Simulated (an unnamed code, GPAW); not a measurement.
# BP with GLLB-SC from a Python script

These are simulated results from GPAW 26.7.0, not measurements. The cell was built from a prototype and was relaxed with r2SCAN in plane waves (unnamed code). Not every such cell is a known phase. All runs are without spin polarisation.

Space group P6_3mc (No. 186), hexagonal; conventional cell a = 3.191 Å, c = 5.295 Å, 11.67 Å³ an atom. B is surrounded by 4 P at 1.96–1.98 Å; P is surrounded by 4 B at 1.96–1.98 Å.

GLLB-SC is a model potential. Its fundamental gap is the Kohn-Sham gap plus a derivative discontinuity, which the script evaluates at the band edges among the listed k points. Its total energy isn't variational and serves nothing here.

run.py reads:

```python
import json
from ase import Atoms
from gpaw import GPAW, PW, FermiDirac

atoms = Atoms(['B', 'B', 'P', 'P'],
              cell=[[3.19081306, 0.0, 0.0], [-1.59540653, 2.76332517, 0.0], [0.0, 0.0, 5.29537164]],
              scaled_positions=[[0.333333333, 0.666666667, 0.000430169], [0.666666667, 0.333333333, 0.500430169], [0.333333333, 0.666666667, 0.374569831], [0.666666667, 0.333333333, 0.874569831]],
              pbc=True)
calc = GPAW(mode=PW(400), xc='GLLBSC', kpts={'size': (6, 6, 4), 'gamma': True},
            occupations=FermiDirac(0.02), maxiter=100, legacy_gpaw=True, txt='gpaw.txt')
atoms.calc = calc
res = {'energy': atoms.get_potential_energy(force_consistent=True)}
res['electrons'] = calc.get_number_of_electrons()
res['k'] = calc.get_ibz_k_points().tolist()
res['levels'] = [calc.get_eigenvalues(kpt=i).tolist() for i in range(len(res['k']))]
points = [[0.0, 0.0, 0.0], [0.5, 0.0, 0.0], [0.333333, 0.333333, 0.0], [0.0, 0.0, 0.5], [0.5, 0.0, 0.5], [0.333333, 0.333333, 0.5]]
bands = calc.fixed_density(kpts=points, symmetry='off', nbands=round(res['electrons']) // 2 + 6, convergence={'bands': -2}, txt='bands.txt')
res['points'] = [bands.get_eigenvalues(kpt=i).tolist() for i in range(len(points))]
homo, lumo = bands.get_homo_lumo()
potential = calc.hamiltonian.xc.response.calculate_discontinuity_potential(homo, lumo)
res['discontinuity'] = bands.hamiltonian.xc.response.calculate_discontinuity(potential)
json.dump(res, open('results.json', 'w'))
print('free energy (eV):', round(res['energy'], 5))
```

Command: `python run.py`.

The log gpaw.txt, trimmed of paths, versions and times, then the last line on the terminal. An iter line gives the energy in eV and the logarithms of the changes of orbitals (plane waves alone) and density (c: converged):

```
___ ___ ___ _ _ _
 |   |   |_  | | | |

 | | | | | . | | | |

 |__ |  _|___|_____|  26.7.0
 |___|_|

Input parameters:
  kpts: {gamma: True,
         size: (6, 6, 4)}
  maxiter: 100
  mode: {ecut: 400.0,
         name: pw}
  occupations: {fixmagmom: False,
                name: fermi-dirac,
                width: 0.02}
  xc: GLLBSC

System changes: positions, numbers, cell, pbc, initial_charges, initial_magmoms

Initialize ...

species:
  B:
    name:    Boron
    Z:       5.0
    valence: 3
    core:    2
    charge:  0.0  # [|e|]
    compensation charges:
      type: gauss
      rc: 0.20  # [Å]
      lmax: 2
    cutoffs:
      filter: 1.14  # [Å]
      core: 1.38  # [Å]
    projectors
    | kind |    occ | energy [eV] | rcut [Å] |

    |------|--------|-------------|----------|

    |   2s |  2.000 |     -10.319 |    0.635 |

    |   2p |  1.000 |      -4.115 |    0.635 |

    |    s |        |      16.892 |    0.635 |

    |    p |        |      23.096 |    0.635 |

    |    d |        |       0.000 |    0.635 |

    Using partial waves for B as LCAO basis

  P:
    name:    Phosphorus
    Z:       15.0
    valence: 5
    core:    10
    charge:  0.0  # [|e|]
    compensation charges:
      type: gauss
      rc: 0.30  # [Å]
      lmax: 2
    cutoffs:
      filter: 1.69  # [Å]
      core: 1.81  # [Å]
    projectors
    | kind |    occ | energy [eV] | rcut [Å] |

    |------|--------|-------------|----------|

    |   3s |  2.000 |     -16.108 |    0.953 |

    |   3p |  3.000 |      -7.835 |    0.953 |

    |    s |        |      11.103 |    0.953 |

    |    p |        |      19.376 |    0.953 |

    |    d |        |       0.000 |    0.953 |

    Using partial waves for P as LCAO basis

Reference energy: -19904.184315  # eV

Spin-paired calculation

Convergence criteria:
 Maximum [total energy] change in last 3 cyles: 0.0005 eV / valence electron
 Maximum integral of absolute [dens]ity change: 0.0001 electrons / valence electron
 Maximum integral of absolute [eigenst]ate change: 4e-08 eV^2 / valence electron
 Maximum number of scf [iter]ations: 100
 (Square brackets indicate name in SCF output, whereas a 'c' in
 the SCF output indicates the quantity has converged.)

Symmetries present (total): 6

  ( 1  1  0)  ( 1  0  0)  ( 0  1  0)  ( 0 -1  0)  (-1  0  0)  (-1 -1  0)
  ( 0 -1  0)  ( 0  1  0)  (-1 -1  0)  (-1  0  0)  ( 1  1  0)  ( 1  0  0)
  ( 0  0  1)  ( 0  0  1)  ( 0  0  1)  ( 0  0  1)  ( 0  0  1)  ( 0  0  1)

144 k-points: 6 x 6 x 4 Monkhorst-Pack grid + [1/12,1/12,1/8]
24 k-points in the irreducible part of the Brillouin zone
       k-points in crystal coordinates                weights
   0:     0.00000000    0.00000000    0.00000000          1/144
   1:     0.00000000    0.00000000    0.25000000          2/144
   2:     0.00000000    0.00000000    0.50000000          1/144
   3:     0.16666667    0.00000000   -0.25000000          6/144
   4:     0.16666667    0.00000000    0.00000000          6/144
   5:     0.16666667    0.00000000    0.25000000          6/144
   6:     0.16666667    0.00000000    0.50000000          6/144
   7:     0.33333333   -0.16666667    0.00000000          6/144
   8:     0.33333333   -0.16666667    0.25000000         12/144
   9:     0.33333333   -0.16666667    0.50000000          6/144
          ...
  23:     0.50000000    0.50000000    0.50000000          3/144

Wave functions: Plane wave expansion
  Cutoff energy: 400.000 eV
  Number of coefficients (min, max): 833, 861
  Pulay-stress correction: 0.000000 eV/Ang^3 (de/decut=0.000000)
  Using FFTW library
  ScaLapack parameters: grid=1x1, blocksize=None
  Wavefunction extrapolation:
    Improved wavefunction reuse through dual PAW basis

Occupation numbers: Fermi-Dirac:
  width: 0.0200  # eV

Eigensolver
   Davidson(niter=2)

Densities:
  Coarse grid: 15*15*25 grid
  Fine grid: 30*30*50 grid
  Total Charge: 0.000000

Density mixing:
  Method: separate
  Backend: msr1
  Linear mixing parameter: 0.05
  old densities: 10
  Width of damping distribution: 1.1
  Damping of long wavelength oscillations: 20

Hamiltonian:
  XC and Coulomb potentials evaluated on a 30*30*50 grid
  Using the GLLBSC Exchange-Correlation functional
  External potential:
    NoExternalPotential

XC parameters: GLLBSC functional being used consists of
  -----------------------------------------------------------------------
  | Weight | Module     | Description                                   |

  -----------------------------------------------------------------------
  |  1.000 | SCREENING  | GGA_X_PBE_SOL with 2 nearest neighbor stencil |

  |  1.000 | RESPONSE   | eps=0.0500 eV                                 |

  |  1.000 | XC         | GGA_C_PBE_SOL with 2 nearest neighbor stencil |

  -----------------------------------------------------------------------

Total number of cores used: 1

Number of atoms: 4
Number of atomic orbitals: 16
Number of bands in calculation: 14
Number of valence electrons: 16
Bands to converge: occupied

... initialized

Initializing position-dependent things.

Density initialized from atomic densities
Creating initial wave functions:
  14 bands from LCAO basis set
Positions:
   0 B     -0.000000    1.842217    0.002278    ( 0.0000,  0.0000,  0.0000)
   1 B      1.595407    0.921108    2.649964    ( 0.0000,  0.0000,  0.0000)
   2 P     -0.000000    1.842217    1.983486    ( 0.0000,  0.0000,  0.0000)
   3 P      1.595407    0.921108    4.631172    ( 0.0000,  0.0000,  0.0000)

Unit cell:
           periodic     x           y           z      points  spacing
  1. axis:    yes    3.190813    0.000000    0.000000    15     0.1842
  2. axis:    yes   -1.595407    2.763325    0.000000    15     0.1842
  3. axis:    yes    0.000000    0.000000    5.295372    25     0.2118

  Lengths:   3.190813   3.190813   5.295372
  Angles:   90.000000  90.000000 120.000000

Effective grid spacing dv^(1/3) = 0.2025

iter:   1   -26.158191
iter:   2   -28.633879   -0.87  -0.78
iter:   3   -28.897604   -2.20  -0.71
iter:   4   -29.913556   -1.99  -0.71
iter:   5   -33.768753   -1.02  -0.67
iter:   6   -27.477328   -0.61  -0.59
iter:   7   -27.467698   -1.02  -1.13
iter:   8   -27.397023   -2.94  -1.25
iter:   9   -27.406029   -4.29  -1.47
iter:  10   -27.317866   -2.26  -1.47
iter:  11   -27.399681   -2.31  -2.41
iter:  12   -27.382594   -2.82  -2.33
iter:  13   -27.385348   -3.22  -2.25
iter:  14   -27.380404c  -5.33  -2.91
iter:  15   -27.380452c  -6.28  -3.15
iter:  16   -27.380530c  -6.05  -3.39
iter:  17   -27.380526c  -7.03  -4.62c
iter:  18   -27.380488c  -8.55c -4.54c

Converged after 18 iterations.

Energy contributions relative to reference atoms: (reference = -19904.184315)

Kinetic:        +47.312028
Potential:      -41.946057
External:        +0.000000
XC:             -32.758651
Entropy (-ST):   -0.000000
Local:           +0.012192
SIC:             +0.000000
--------------------------
Free energy:    -27.380488
Extrapolated:   -27.380488

GLLBSC response reference energy: 8.27349 eV (from HOMO)

Showing only first 2 kpts
 Kpt  Band  Eigenvalues  Occupancy
  0     6      8.27349    2.00000
  0     7      8.27350    2.00000
  0     8     11.16639    0.00000
  0     9     11.16640    0.00000

  1     6      7.80339    2.00000
  1     7      7.80340    2.00000
  1     8     11.62038    0.00000
  1     9     11.62039    0.00000

Fermi level: 8.96472

Gap: 1.163 eV
Transition (v -> c):
  (s=0, k=0, n=7, [0.00, 0.00, 0.00]) -> (s=0, k=14, n=8, [0.33, 0.33, 0.00])
Direct/indirect transitions are different
Direct gap: 2.893 eV
Transition at: (s=0, k=0, n=7, [0.00, 0.00, 0.00])

free energy (eV): -27.38049
```

The gap in the log is over the mesh alone; results.json adds the listed points. GLLB-SC gives a gap of 1.62 eV (1.163 eV Kohn-Sham over the listed points plus 0.454 eV discontinuity). On the same cell, plane-wave PBE (unnamed code, 12×12×6 k points and the special points) gives a gap of 1.04 eV and r2SCAN a gap of 1.19 eV; on shared hosts these took about 6.4 and 15 core-seconds on the 4-atom cell. Semilocal gaps usually lie below measured ones.
